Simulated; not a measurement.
**Formation energy of YHg in the CsCl-type structure**

Computed with an electronic-structure code (plane waves, PAW, 420 eV cutoff): PBE, scalar-relativistic, no spin polarisation, Γ-centred 10×10×10 mesh, 0.05 eV Gaussian smearing. The datasets are the program's generated set soft_2.

The start was a prototype's sites filled with these elements; the Crystallography Open Database holds the compound in this structure.

Symmetry: Pm-3m, No. 221, cubic system. Conventional cell: a = 3.728 Å, b = 3.728 Å, c = 3.728 Å, α = 90.00°, β = 90.00°, γ = 90.00°. Y (site symmetry m-3m) is surrounded by 8 Hg at 3.23 Å. Around Hg (site symmetry m-3m) lie 8 Y at 3.23 Å. (Neighbours are counted to 15 % beyond the shortest distance.)

The elements were computed in their standard states with the same datasets, cutoff and functional. Absolute energies hang on the potentials; compare differences alone.

Energy of the relaxed cell (2 atoms, smearing extrapolated to zero): -17663.171 eV. Elements, in eV/atom: Y -3848.670, Hg -13813.443.

Problem. What is the formation energy?

Solution. [-17663.171 − (1 × -3848.670 + 1 × -13813.443)] / 2 = -0.53 eV/atom, or -51 kJ per mole of atoms.

The value is for 0 K, without zero-point energy. A negative value shows stability against the elements alone, not against other compounds or structures.

The calculation's cell holds 31 valence electrons, an odd number. Without magnetic order each band takes two, so one stays part-filled and the crystal must be a metal. (Only strong correlation, outside this picture, could make a Mott insulator of it.)

These numbers lack spin–orbit coupling. The relaxed cell is 4 % larger in volume than the cell of this structure in the Crystallography Open Database (24.92 Å³/atom, 1963).

Run time: the PBE single point behind this (2 atoms in its input) needed 10 s (wall time) on 2 threads of Arm Neoverse V1, with a peak memory of 0.37 GiB. Command: `dft run input.yaml --threads 2 --pin off --max-ram 2662MiB --backend cpu --events-out ev --progress --plain --runs-dir out`. The host was shared, and the program was a development build.
